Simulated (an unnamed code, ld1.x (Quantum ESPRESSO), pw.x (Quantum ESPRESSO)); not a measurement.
**N: does the TM potential hold in the solid?**

N, norm-conserving Troullier–Martins (Kleinman–Bylander form), made with ld1.x (Quantum ESPRESSO) 7.5 (LDA (PW92), scalar-relativistic). Core [He], reference 2s1.5 2p3.5. Waves: 2s (bound): rc 1.00 bohr; 2p (bound): rc 1.25 bohr; 3d channel at 0.5 Ry: rc 1.20 bohr. Local part: the d channel. Core correction: Bessel-smoothed model core inside 1.05 bohr.

Atomic tests: cutoffs needed: 70 Ry and 140 Ry (the cutoffs (Ry, on a coarse ladder) from which the occupation-weighted sum of valence levels, in a spherical-Bessel basis at the reference potential, stays within 10 and 1 mRy of its value at 400 Ry); ghost test: no extra level below or beside the all-electron valence levels (s, p, d, f tested) (spherical-Bessel basis up to 400 Ry, 20 bohr box); largest excitation error: +467 meV (all-electron minus pseudo) for 2s2 2p0, out of 7 test configurations.

Crystal test: diamond N in pw.x 7.5, no spin, 11³ k-points, Fermi–Dirac smearing 0.01 Ry, cutoffs 170/680 Ry. The reference is all-electron LAPW (unnamed code) with the same functional, mesh and smearing; V0 and B0 come from Birch–Murnaghan fits to the pressures at five volumes. Errors are pseudo minus all-electron; Δ is the rms difference of the E(V) curves that follow from these fits, minima aligned, over ±6 % about the mean V0. Mesh and smearing are coarse, so the numbers serve the comparison and aren't converged zero-temperature values; the lattice is a test structure that the element need not adopt. Spin polarisation is left out.

| V (Å³/atom) | P all-electron (GPa) | P pseudo (GPa) |
| --- | --- | --- |
| 8.177 | 8.27 | 8.24 |
| 8.392 | 3.27 | 3.24 |
| 8.607 | -1.25 | -1.27 |
| 8.822 | -5.32 | -5.34 |
| 9.037 | -8.97 | -8.99 |

All-electron: a0 = 4.089 Å (V0 = 8.55 Å³/atom), B0 = 175.2 GPa.

Pseudopotential: mean pressure error (GPa): -0.03; a0 (Å): 4.089; a0 error (%): -0.00; B0 error (%): -0.0; Δ (meV/atom): 0.0.

**Question.** At the middle volume, how do free energy and pressure move when the wave cutoff is lowered (ecutrho kept at four times it)?

**Answer.**

| cutoff (Ry) | shift of F (meV/atom) | shift of P (GPa) |
| --- | --- | --- |
| 76 | +87.6 | -2.71 |
| 102 | +42.9 | -2.08 |
| 136 | +4.4 | -0.74 |

Input at the middle volume:

```
&control
  calculation='scf', prefix='x', pseudo_dir='./', outdir='./tmp', tstress=.true., disk_io='low'
/
&system
  ibrav=0, nat=2, ntyp=1, ecutwfc=170, ecutrho=680, nbnd=12,
  occupations='smearing', smearing='fd', degauss=0.01
/
&electrons
  conv_thr=1e-09, mixing_beta=0.4, electron_maxstep=70
/
ATOMIC_SPECIES
N 1.0 N.UPF
CELL_PARAMETERS angstrom
  0.00000000 2.04935534 2.04935534
  2.04935534 0.00000000 2.04935534
  2.04935534 2.04935534 0.00000000
ATOMIC_POSITIONS crystal
N 0.0000 0.0000 0.0000
N 0.2500 0.2500 0.2500
K_POINTS automatic
11 11 11 0 0 0
```

```bash
pw.x < N.scf.in > N.scf.out
```

Lines of the output:

```
Message from routine setup:
     using ibrav=0 with symmetry is DISCOURAGED, use correct ibrav instead
     lattice parameter (alat)  =       5.4769  a.u.
     unit-cell volume          =     116.1658 (a.u.)^3
     number of electrons       =        10.00
     number of Kohn-Sham states=           12
     kinetic-energy cutoff     =     170.0000  Ry
     charge density cutoff     =     680.0000  Ry
     scf convergence threshold =      1.0E-09
     Exchange-correlation= PW
     number of k points=    56  Fermi-Dirac smearing, width (Ry)=  0.0100
     iteration #  1     ecut=   170.00 Ry     beta= 0.40
     total energy              =     -39.43957005 Ry
     estimated scf accuracy    <       0.01587780 Ry
     iteration #  2     ecut=   170.00 Ry     beta= 0.40
     total energy              =     -39.43838459 Ry
     estimated scf accuracy    <       0.00417377 Ry
     iteration #  3     ecut=   170.00 Ry     beta= 0.40
     total energy              =     -39.43855294 Ry
     estimated scf accuracy    <       0.00013866 Ry
     iteration #  4     ecut=   170.00 Ry     beta= 0.40
     total energy              =     -39.43856274 Ry
     estimated scf accuracy    <       0.00000038 Ry
     iteration #  5     ecut=   170.00 Ry     beta= 0.40
     total energy              =     -39.43856296 Ry
     estimated scf accuracy    <       0.00000014 Ry
     iteration #  6     ecut=   170.00 Ry     beta= 0.40
     total energy              =     -39.43856298 Ry
     estimated scf accuracy    <          1.2E-09 Ry
     iteration #  7     ecut=   170.00 Ry     beta= 0.40
     the Fermi energy is     7.4387 ev
!    total energy              =     -39.43856298 Ry
     estimated scf accuracy    <          2.7E-10 Ry
     smearing contrib. (-TS)   =      -0.00396106 Ry
     The total energy is F=E-TS. E is the sum of the following terms:
     one-electron contribution =      -1.44866959 Ry
     hartree contribution      =       6.32468570 Ry
     xc contribution           =      -9.53662460 Ry
     ewald contribution        =     -34.77399342 Ry
     convergence has been achieved in   7 iterations
          total   stress  (Ry/bohr**3)                   (kbar)     P=      -12.72
```

The run at the middle volume (56 k-points, 7 iterations) took about 35 s on one core of a shared host (Neoverse-V1, 32 threads, 247 GiB, load 12).
